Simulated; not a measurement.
**BeB, a cell with a point defect**

```xyz
2
Lattice="0.0406 2.3715 2.4174 2.2727 0.0731 2.3849 2.3252 2.3916 0.0206" Properties=species:S:1:pos:R:3 pbc="T T T"
Be    1.1725    1.1890    1.2232
B     2.2961    0.1285    2.3869
```

The numbers come from plane-wave PAW DFT: revPBE, no spin polarisation, 420 eV, 7×7×7 (shifted by 0, 0.5, 0.5 steps) k points, fermi-dirac occupations (width 0.1 eV). Nothing was relaxed.

At the Fermi level: It is a metal, with about 1.3 states/eV a cell as the mean within 0.25 eV of the Fermi level, mostly B p (83 %).
Charges: Bader charges in e: Be +1.44, B -1.44. In the mean Be gives up most and B takes most.
Forces: The largest is on B2 (and as large on other atoms): 0.49 eV/Å, components (0.23, -0.24, 0.36). It makes 170° with the line to a nearest neighbour, Be1 at 1.93 Å, pointing away from it.
Formation energy: 1.58 eV an atom against the elements' usual phases (free molecules for gases, crystals otherwise, with no correction for O₂ or N₂), so at this geometry it isn't bound against them. Relaxing would lower it.
Stress: The pressure is -7.6 GPa (compression positive), so with the atoms held at these fractions the cell would first shrink. The principal stresses -11.8, -8.0, -3.1 GPa differ, so its shape would change too.

Origin: a cell with a point defect, so it need not be a known compound. Caveats: many states at the Fermi level without spin polarisation, so a magnetic state may lie lower; the k mesh is coarse if the cell is a metal; forces of this functional can be a tenth off on these datasets.

Time and hardware: the run behind this (2 atoms in its input, 3 SCF iterations) took 15 s on 2 threads (processor not recorded). The program was a development build.
